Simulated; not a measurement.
Level of theory: DFT PBE, scalar-relativistic, plane waves, PAW. Settings: cutoff 420 eV, Γ-centred meshes spaced at most about 0.3 Å⁻¹, and about 0.25 Å⁻¹ or finer for metals (2π included), Gaussian smearing. No spin polarisation.

All energies are static (0 K, no zero-point motion).

Task: Order these relaxed structures of Al2GaSb3 by energy, lowest first, with the energy over the lowest of them.
A.

Space group Cmmm (No. 65). a = 8.351 Å, b = 9.885 Å, c = 5.314 Å, α = 90.00°, β = 90.00°, γ = 90.00°
| atom | site | symmetry | x | y | z |
| --- | --- | --- | --- | --- | --- |
| Al | 4h | 2mm | 0.1985 | 0.0000 | 0.5000 |
| Ga | 2c | mmm | 0.5000 | 0.0000 | 0.5000 |
| Sb | 4j | m2m | 0.5000 | 0.7085 | 0.5000 |
| Sb | 2b | mmm | 0.5000 | 0.0000 | 0.0000 |

B.

Space group P-4m2 (No. 115). a = 4.119 Å, b = 4.119 Å, c = 8.279 Å, α = 90.00°, β = 90.00°, γ = 90.00°
```
atom  site  symmetry       x       y       z
  Al    2g      2mm. 0.0000  0.5000  0.7005
  Ga    1a      -4m2  0.0000  0.0000  0.0000
  Sb    1b      -4m2  0.5000  0.5000  0.0000
  Sb    2g      2mm. 0.0000  0.5000  0.3489
```

Result: B (0 meV/atom), A (356 meV/atom). Counting Sb atoms around Al and Ga (those within 1.25 times the shortest such distance or 1.15 times the sum of covalent radii; a plus sign parts nearer from farther groups): B has Al 5+2, Ga 4+4; A has Al 2, Ga 4. Both come from invented guesses. The lowest form computed isn't among them: it has space group P3m1 (No. 156), 24.6 Å³/atom and lies 65 meV/atom below the best shown. Even the lowest of the cells shown lies +0.15 eV/atom against the elements.

These runs have no spin–orbit coupling, which can matter for Sb. Cells relaxed within their symmetry can be saddle points. Some types were kept out of the candidates beforehand, so the set may lack a known form.
